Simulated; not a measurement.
The calculation used DFT PBE, scalar-relativistic, plane waves, PAW. Cutoff 420 eV, Γ-centred meshes of about 0.25 Å⁻¹ or finer for metals and 0.3 Å⁻¹ for insulators (2π included), Gaussian smearing. No spin polarisation.

All energies are static (0 K, no zero-point motion).

Compare these two cells of Be₂WN₃, each relaxed at this level.

A.

```cif
data_structure
_symmetry_space_group_name_H-M 'Pm'
_symmetry_Int_Tables_number 6
_cell_length_a 4.4441
_cell_length_b 2.7688
_cell_length_c 5.0354
_cell_angle_alpha 90.000
_cell_angle_beta 113.441
_cell_angle_gamma 90.000
_cell_volume 56.84
loop_
_atom_site_label
_atom_site_type_symbol
_atom_site_symmetry_multiplicity
_atom_site_Wyckoff_symbol
_atom_site_fract_x
_atom_site_fract_y
_atom_site_fract_z
_atom_site_occupancy
Be1 Be 1 b 0.56706 0.50000 0.68438 1
Be2 Be 1 a 0.12779 0.00000 0.90064 1
W1 W 1 b 0.73109 0.50000 0.26134 1
N1 N 1 b 0.35944 0.50000 0.89969 1
N2 N 1 a 0.99702 0.00000 0.17324 1
N3 N 1 a 0.71759 0.00000 0.58071 1
```

B.

```cif
data_structure
_symmetry_space_group_name_H-M 'P2/m'
_symmetry_Int_Tables_number 10
_cell_length_a 4.3772
_cell_length_b 2.9038
_cell_length_c 4.6146
_cell_angle_alpha 90.000
_cell_angle_beta 115.633
_cell_angle_gamma 90.000
_cell_volume 52.88
loop_
_atom_site_label
_atom_site_type_symbol
_atom_site_symmetry_multiplicity
_atom_site_Wyckoff_symbol
_atom_site_fract_x
_atom_site_fract_y
_atom_site_fract_z
_atom_site_occupancy
Be1 Be 2 n 0.93467 0.50000 0.22366 1
W1 W 1 g 0.50000 0.00000 0.50000 1
N1 N 2 n 0.31536 0.50000 0.16371 1
N2 N 1 c 0.00000 0.00000 0.50000 1
```

Problem. Which form is favoured at zero pressure, and by what margin per atom?

Solution. A is lower, by 46 meV/atom. A has space group Pm (No. 6), 9.5 Å³/atom and no gap on its mesh; B has space group P2/m (No. 10), 8.8 Å³/atom and no gap. Counting N atoms around Be and W (those within 1.25 times the shortest such distance or 1.15 times the sum of covalent radii; a plus sign parts nearer from farther groups; a slash parts the counts of unlike sites), A has Be 3/3+1, W 5 and B has Be 1+3, W 6. The lower one is the more open, so pressure narrows the difference. Both come from trial cells of a structure search, whose lowest cell (R-3m, 8.8 Å³/atom) lies 117 meV/atom below the lower of the two.

Spin–orbit coupling, which can matter for W, is left out. Cells relaxed within their symmetry can be saddle points. Some types were kept out of the candidates beforehand, so the set may lack a known form.

Cost: 3 of the runs behind this (PBE cell relaxation; inputs of 6 atoms) took 3.7 to 6.2 min of wall time each, on one thread of Intel Xeon at 2.5 GHz (Skylake/Cascade Lake). Launch command: `dft run input.yaml --threads 1 --pin off --max-ram 2560MiB --backend cpu --events-out ev --progress --plain --runs-dir out`. The hosts were shared with other jobs. The program was a development build.
